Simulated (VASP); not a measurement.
# KI: A machine-learned force field beside DFT: cell, elastic constants, vibrations

KI, Cmcm (no. 63), 8 atoms in the cell. PBEsol, machine-learned force field beside DFT: cell, elastic constants, modes; PAW potentials I, K_pv (PBE set).

Atoms in the training cell: 16; Temperature the field is meant for (K): 300.

## Input

INCAR.step1:
```
PREC = Accurate
ENCUT = 230
EDIFF = 1E-7
ISMEAR = 0
SIGMA = 0.05
ALGO = Normal
LREAL = F
LASPH = T
NELM = 80
NELMIN = 4
LWAVE = F
LCHARG = F
GGA = PS
KPAR = 4
IBRION = 2
ISIF = 3
NSW = 80
EDIFFG = -0.002
```

INCAR.step2, as INCAR.step1 but for:
```
- EDIFF = 1E-7
- IBRION = 2
- NSW = 80
- EDIFFG = -0.002
+ EDIFF = 1E-8
+ IBRION = 6
+ NFREE = 2
+ POTIM = 0.015
+ NSW = 1
```

INCAR.step3:
```
ML_LMLFF = T
ML_MODE = run
LWAVE = F
LCHARG = F
IBRION = 2
ISIF = 3
NSW = 300
EDIFFG = -0.002
```

INCAR.step4:
```
ML_LMLFF = T
ML_MODE = run
LWAVE = F
LCHARG = F
IBRION = 6
ISIF = 3
NFREE = 2
POTIM = 0.015
NSW = 1
```

KPOINTS.step1:
```
k-points
0
Gamma
  5 3 3
```

KPOINTS.step3:
```
k-points
0
Gamma
  1 1 1
```

POSCAR.step1:
```
KI
1.0
    5.0253200000      0.0000000000      0.0000000000
    0.0000000000      8.5104540000      0.0000000000
    0.0000000000      0.0000000000      8.6765890000
I K
4 4
Direct
    0.5000000000      0.3402300000      0.7500000000
    0.5000000000      0.6597700000      0.2500000000
    0.0000000000      0.8402300000      0.7500000000
    0.0000000000      0.1597700000      0.2500000000
    0.5000000000      0.0000000000      0.0000000000
    0.5000000000      0.0000000000      0.5000000000
    0.0000000000      0.5000000000      0.0000000000
    0.0000000000      0.5000000000      0.5000000000
```

Commands (each step's output is kept before the next begins):
```
cat potpaw_PBE.64/I/POTCAR potpaw_PBE.64/K_pv/POTCAR > POTCAR
cp INCAR.step1 INCAR
cp KPOINTS.step1 KPOINTS
cp POSCAR.step1 POSCAR
mpirun -np 4 vasp_std > vasp.out
cp CONTCAR POSCAR
cp INCAR.step2 INCAR
mpirun -np 4 vasp_std > vasp.out
cp ../ML_FF.fit ML_FF
cp INCAR.step3 INCAR
cp KPOINTS.step3 KPOINTS
cp POSCAR.step1 POSCAR
mpirun -np 1 vasp_gam > vasp.out
cp CONTCAR POSCAR
cp INCAR.step4 INCAR
mpirun -np 1 vasp_gam > vasp.out
```

## Result

- Volume (Å³/atom), DFT: 43.781
- Volume (Å³/atom), force field: 43.737
- Bulk modulus (GPa), DFT: 12
- Bulk modulus (GPa), force field: 12
- Shear modulus (GPa), DFT: 6
- Shear modulus (GPa), force field: 6
- Volume error (%): -0.10
- Frequency error, modes paired by rank (cm⁻¹): 0.7

Elastic constants (GPa):

|  | DFT | Force field |
|---|---|---|
| C11 | 17.3 | 17.0 |
| C12 | 9.9 | 10.1 |
| C13 | 8.6 | 8.5 |
| C22 | 17.2 | 17.0 |
| C23 | 8.6 | 8.5 |
| C33 | 23.3 | 22.4 |
| C44 | 8.7 | 8.6 |
| C55 | 8.6 | 8.6 |
| C66 | 3.6 | 3.4 |

Modes of this cell (cm⁻¹):

| Mode | DFT | Force field |
|---|---|---|
| 1 | -0.4 | -0.0 |
| 2 | -0.2 | -0.0 |
| 3 | -0.2 | -0.0 |
| 4 | 26.1 | 24.5 |
| 5 | 38.4 | 37.2 |
| 6 | 47.1 | 46.1 |
| 7 | 49.0 | 48.4 |
| 8 | 49.1 | 48.5 |
| 9 | 50.4 | 49.6 |
| 10 | 54.2 | 53.6 |
| 11 | 63.7 | 63.3 |
| 12 | 66.9 | 66.3 |
| 13 | 79.8 | 80.6 |
| 14 | 80.0 | 80.6 |
| 15 | 84.3 | 84.5 |
| 16 | 89.2 | 89.5 |
| 17 | 95.2 | 95.3 |
| 18 | 95.3 | 95.3 |
| 19 | 97.1 | 97.8 |
| 20 | 102.4 | 102.8 |
| 21 | 102.8 | 103.8 |
| 22 | 113.6 | 114.0 |
| 23 | 125.5 | 125.5 |
| 24 | 139.9 | 139.5 |

ML_LOGFILE:
```
ML_LOGFILE 0.2.5

* MEMORY INFORMATION ********************

Estimated memory consumption for ML force field generation (MB):

Persistent allocations for force field  :     27.7
|
|-- CMAT for basis  :      1.9
|-- SINV for basis  :      1.9
|-- FMAT for basis  :      0.0
|-- DESC for basis  :      4.5
|-- DESC product matrix  :      1.0

Persistent allocations for ab initio data     :      0.1
|
|-- Ab initio data  :      0.0
|-- Ab initio data (new)  :      0.1

Temporary allocations for sparsification  :      0.0
|
|-- SVD matrices  :      0.0

Other temporary allocations  :      1.6
|
|-- Descriptors  :      0.0
|-- Regression  :      0.0
|-- Prediction  :      1.6

Total memory consumption  :     29.4

********************

* MACHINE LEARNING SETTINGS ********************

General settings
------------------------------------------------------------
Machine learning operation mode in strings (supertag)  :           run (I) ML_MODE
Machine learning operation mode  :             2     ML_ISTART
Machine learning force field type  :        kernel     ML_TYPE
Controls the verbosity of the output at each MD step when machine learning is used  :             0     ML_OUTPUT_MODE
[... 200 lines left out ...]

Program part                                         system clock (sec)       cpu time (sec)
---------------------------------------------------|--------------------|-------------------
Setup (file I/O, parameters,...)                   |              0.097 |              0.097
Descriptor and design matrix                       |              0.000 |              0.000
Sparsification of configurations                   |              0.005 |              0.005
Regression                                         |              0.000 |              0.000
Prediction                                         |              0.024 |              0.024
---------------------------------------------------|--------------------|-------------------
TOTAL                                              |              0.126 |              0.125

********************
```

ML_LOGFILE.step3:
```
ML_LOGFILE 0.2.5

* MEMORY INFORMATION ********************

Estimated memory consumption for ML force field generation (MB):

Persistent allocations for force field  :     27.7
|
|-- CMAT for basis  :      1.9
|-- SINV for basis  :      1.9
|-- FMAT for basis  :      0.0
|-- DESC for basis  :      4.5
|-- DESC product matrix  :      1.0

Persistent allocations for ab initio data     :      0.1
|
|-- Ab initio data  :      0.0
|-- Ab initio data (new)  :      0.1

Temporary allocations for sparsification  :      0.0
|
|-- SVD matrices  :      0.0

Other temporary allocations  :      1.6
|
|-- Descriptors  :      0.0
|-- Regression  :      0.0
|-- Prediction  :      1.6

Total memory consumption  :     29.3

********************

* MACHINE LEARNING SETTINGS ********************

General settings
------------------------------------------------------------
Machine learning operation mode in strings (supertag)  :           run (I) ML_MODE
Machine learning operation mode  :             2     ML_ISTART
Machine learning force field type  :        kernel     ML_TYPE
Controls the verbosity of the output at each MD step when machine learning is used  :             0     ML_OUTPUT_MODE
[... 200 lines left out ...]

Program part                                         system clock (sec)       cpu time (sec)
---------------------------------------------------|--------------------|-------------------
Setup (file I/O, parameters,...)                   |              0.097 |              0.097
Descriptor and design matrix                       |              0.000 |              0.000
Sparsification of configurations                   |              0.005 |              0.005
Regression                                         |              0.000 |              0.000
Prediction                                         |              0.011 |              0.011
---------------------------------------------------|--------------------|-------------------
TOTAL                                              |              0.112 |              0.112

********************
```

Limits: this is another structure than the stable one of the compound.

VASP 6.6.1 took 215 s on 4 cores (Intel Xeon 6975P-C (Granite Rapids)), a shared host.
